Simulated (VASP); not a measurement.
Results of a VASP single-point calculation on AlAs (wurtzite)

POSCAR

```
Al As
 1.0000000000000000
     4.0069800176158079    0.0000000000000000    0.0000000000000000
    -2.0034900088079040    3.4701464877119075    0.0000000000000000
     0.0000000000000000    0.0000000000000000    6.5841379436079341
 Al  As
   2   2
Cartesian
  0.0000000000000000  2.3134309918079383  0.0016803791677611
  2.0034900088079040  1.1567154959039692  3.2937493509717277
  0.0000000000000000  2.3134309918079383  2.4673713496852137
  2.0034900088079040  1.1567154959039692  5.7594403214891798
```

| Property | Result |
| --- | --- |
| gap between bands v and c | 1.62 eV |
| least direct gap | 1.71 eV |

Band v is the last that the valence electrons fill when counted band by band, and c is the next. Levels in eV from the top of v:

```csv
point,v−1,v,c,c+1
Γ,0.00,0.00,1.71,1.92
M,-2.09,-0.91,1.65,2.96
K,-2.66,-2.48,2.07,5.81
A,-0.54,-0.54,2.48,2.48
L,-1.70,-1.70,1.85,1.85
H,-1.32,-1.32,2.63,2.63
```

**Question.** Which of these levels of theory gave these results?
A. PBE
B. PBE0
C. PBEsol
D. HSE06
E. r²SCAN
F. LDA
G. PBE with spin–orbit coupling

**Answer.** C.

The INCAR was:

```
LREAL = .FALSE.
LWAVE = .FALSE.
SIGMA = 0.01
PREC = Accurate
GGA = PS
NBANDS = 16
IBRION = -1
ENCUT = 520
NELM = 120
LASPH = .TRUE.
ISIF = 2
LCHARG = .FALSE.
NSW = 0
EDIFF = 1E-7
ISMEAR = 0
```

Time and hardware: the PBEsol single point behind this (4 atoms in its input) took 85 s of wall time on one MPI rank of Intel Xeon Platinum 8488C. The command was `mpirun -np 1 vasp_std`. The host was shared, so the time is rough.
